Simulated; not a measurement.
Ir, beta-Sn type: geometry optimisation

Level of theory: DFT, LDA (PW92), plane waves (420 eV) with PAW, scalar-relativistic. (PAW data from PBE, frozen cores regenerated.)

k-point mesh 14×14×9, Fermi-Dirac smearing 0.1 eV, no spin polarisation. Cell and atoms relax.

Starting structure:

```yaml
crystal:
  lattice:
    - [-2.3872555793, 2.3872555793, 1.3034415463]
    - [2.3872555793, -2.3872555793, 1.3034415463]
    - [2.3872555793, 2.3872555793, -1.3034415463]
  atoms:
    - { symbol: Ir, position: [0.0, 0.0, 0.0] }
    - { symbol: Ir, position: [0.75, 0.25, 0.5] }
hamiltonian:
  xc: lda
  pseudopotentials:
    kind: paw
    paw:
      Ir: "pseudopotentials/Ir.paw"
basis:
  ecutwfc: 420
  fft_grid_basis: typed
kpoints:
  mp_grid: { grid: [14, 14, 9], shift: [0, 0, 0] }
magnetization:
  spin_polarized: false
scf:
  occupations: { method: fermi_dirac, width: 0.1 }
relax:
  max_steps: 60
  f_tol: 0.01
  cell: {}
```

Problem. The pressure at the start is 12.8 GPa. By how much does the volume change?

Solution. From 14.86 to 15.04 Å³ per atom, 1.2 %. The final cell has a = 2.636 Å, b = 6.438 Å, c = 3.545 Å.

The cell has left the beta-Sn structure type; it ends in Cmcm.

Problem. How much energy does the relaxation gain?

Solution. 307.2 meV per atom.

The k-point mesh keeps fewer symmetry operations than the starting structure has, so the cell can leave it.

The run behind this (2 atoms in its input) took 1.8 min on 2 threads of Arm Neoverse V2. The host was shared with other jobs. The program was a development build.
